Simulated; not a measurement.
The system is AgAu.

```
CELL_PARAMETERS angstrom
3.05738 0.00000 0.00000
0.00000 3.05738 0.00000
0.00000 0.00000 4.29529
ATOMIC_POSITIONS crystal
Ag 0.00000 0.00000 0.00000
Au 0.50000 0.50000 0.50000
```

The cell was built by a generator and needn't be a form met in nature.

Base run:

| Quantity | Value |
| --- | --- |
| Program | unnamed code |
| Functional | PBE |
| Potentials or basis | built-in PAW |
| Cutoff | 420 eV (not typed: the program's choice for these potentials) |
| k mesh | 9 × 9 × 6 |
| Occupations | gaussian, width 0.012 eV |
| Spin | no spin polarisation |

Its results: band gap on the k mesh none (metal or under the smearing width); pressure -9.5 GPa.

Question: The run is repeated on the same cell with these changes: functional from PBE to r2SCAN; cutoff from 420 eV (not typed: the program's choice for these potentials) to 500 eV (not typed: the program's choice for these potentials); occupations from gaussian, width 0.012 eV to fermi-dirac, width 0.05 eV. What comes out?

Answer: Band gap on the k mesh none (metal or under the smearing width); pressure -12.0 GPa.

Caveats: spin-orbit coupling is left out, which moves the levels of the heavy elements (some runs); the PAW data sets come from PBE, with cores solved anew for the run's functional, which leaves a small shift of forces and pressure (some runs).

Wall time of the runs with 2 atoms in the input: PBE single point, 1.8 s; r2SCAN band structure, 8.2 s. They ran on 2 threads of Intel Xeon at 2.7 GHz. Launch command: `dft run input.yaml --threads 2 --pin off --max-ram 5632MiB --backend cpu --events-out ev --progress --plain --runs-dir out`. Each time covers all that its run computed. The hosts were shared with other jobs. The program was a development build.
